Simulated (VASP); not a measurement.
A run of VASP 6.6.1 is set up as follows.

INCAR

```
SYSTEM = BeSe
ALGO = Normal
EDIFF = 1E-7
ENCUT = 520
GGA = PE
ISIF = 2
ISMEAR = -1
LASPH = .TRUE.
LCHARG = .TRUE.
LELF = .TRUE.
LREAL = .FALSE.
LVHAR = .TRUE.
LWAVE = .FALSE.
NBANDS = 11
NELM = 60
PREC = Accurate
SIGMA = 0.02
```

The input KPOINTS:

```
k-points
0
G
  8 8 8
  0 0 0
```

POSCAR

```
BeSe
1.0
    0.0000000000      2.6853092055      2.6853092055
    2.6853092055      0.0000000000      2.6853092055
    2.6853092055      2.6853092055      0.0000000000
Be Se
1 1
Direct
    0.0000000000      0.0000000000      0.0000000000
    0.2500000000      0.2500000000      0.2500000000
```

Potentials or basis: VASP PAW PBE potentials, release 64 (Be, Se).

Launch:

```sh
$ cat potpaw_PBE.64/Be/POTCAR potpaw_PBE.64/Se/POTCAR > POTCAR
$ mpirun -np 1 vasp_std > vasp.out
```

Question: Predict the pressure.

Answer: -6.5 GPa.

Question: Predict the band gap on the k mesh.

Answer: 2.87 eV, indirect (least direct gap 3.46 eV).

A k mesh can miss the band edges.

The PBE single point behind this (2 atoms in its input) needed 27 s (wall time) on one MPI rank of Intel Xeon Platinum 8175M (Skylake/Cascade Lake). The host was shared with other jobs.
